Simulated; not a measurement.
**A sheet of SnSiF2 under strain**

A free-standing layer, 4 atoms in a cell of 4.443 × 4.443 Å at 120° (chair type), 4.25 Å between its outer nuclei, built from a prototype, its stability not tested in these runs. The program: PBE+D3(BJ), PAW, 420 eV, 9×9×1 mesh. It is strained by x per cent equally along both axes, atoms relaxed; y is the tensile stress along x per length. The small cell can't ripple, as a free sheet would under compression.

```
x (%) y (N/m)
 -4.0    -2.05
 -2.0    -0.93
  0.0     0.00
  2.0     0.72
  4.0        ?
  7.0     1.52
```

Fit y = c1 x + c2 x² to the other rows, give the stiffness, and predict the missing row.

Least squares on the rows shown. y = 0.4064 x − 0.02698 x². The stiffness C11 + C12 is 100 c1 = 41 N/m. At x = 4.0 the fit asked for gives 1.19 N/m. The run gave 1.11 N/m, so the fit is 0.08 N/m too high, 2.2 % of the span of the series, against an rms of 0.010 N/m on the fitted rows. With a term in x³ added, a fit to the same known rows predicts 1.22 N/m, further off still. The records add, with no proof that it causes the miss: the gap is closed there and open in the run one row up.

Wall time of the runs with 4 atoms in the input, where recorded: PBE+D3(BJ) cell relaxation, 70 s; PBE+D3(BJ) relaxation (5 runs), 72 to 90 s each. They ran on one thread (processor not recorded). Each time covers all that its run computed. The program was a development build.
